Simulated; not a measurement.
GaBAs2, ordered on the zincblende lattice (R3m) with 4 atoms a cell, relaxed with r2SCAN: 4 runs in a PAW code, each a construction of maximally localised Wannier functions. It is trigonal, R3m (No. 160); conventional cell a = 3.695 Å, c = 18.390 Å, 18.12 Å³ an atom. B has 4 As at 2.07–2.23 Å; Ga has 4 As at 2.35–2.44 Å; As has 3 B at 2.23 Å and 1 Ga at 2.44 Å; As has 1 B at 2.07 Å and 3 Ga at 2.35 Å. No spin polarisation and no zero-point or thermal motion; the cell was built from a prototype and may be hypothetical.

```xyz
4
Lattice="1.8475 1.0667 6.1299 -1.8475 1.0667 6.1299 0.0000 -2.1334 6.1299" Properties=species:S:1:pos:R:3 pbc="T T T"
B     1.8475    1.0667    6.0952
Ga    0.0000    0.0000    9.1820
As    0.0000    0.0000    6.7468
As    0.0000    0.0000   16.2879
```

Windows count from the top of the filled bands; a dash means that no such window was set (without an outer window there is no disentanglement).

| functional | SCF mesh | trial orbitals | functions | mesh | window (eV) | frozen (eV) | Ω total (Å²) | Ω invariant (Å²) | largest spread (Å²) | least projectability | interpolation miss of the model's filled bands (eV, to the nearest computed level) |
| --- | --- | --- | --- | --- | --- | --- | --- | --- | --- | --- | --- |
| PBE | 6×6×6 | As s, As p | 8 | 6×6×6 | – | – | 15.68 | 14.67 | 2.17 | 0.66 | 0.152 |
| PBE | 6×6×6 | As s, As p | 8 | 4×4×4 | – | – | 14.13 | 13.03 | 2.03 | 0.68 | 0.360 |
| PBE | 6×6×6 | As s, As p | 8 | 8×8×8 | – | – | 16.41 | 15.48 | 2.22 | 0.64 | 0.092 |
| r2SCAN | 6×6×6 | As s, As p | 8 | 6×6×6 | – | – | 15.33 | 14.34 | 2.09 | 0.66 | 0.127 |

A dash in the last column means that the miss wasn't evaluated.

For As s, As p with PBE the spread goes 14.13 Å² (4×4×4), 15.68 Å² (6×6×6), 16.41 Å² (8×8×8).

The runs are scalar-relativistic, without spin-orbit coupling.

Timing: 4 timed runs behind this (inputs of 4 atoms) took 5.4 to 11 s of wall time each, on 4 threads of Arm Neoverse V1. Launch command: `dft run input.yaml --threads 4 --pin off --max-ram 3686MiB --backend cpu --events-out ev --progress --plain --runs-dir out`. The hosts were shared, and the program was a development build.
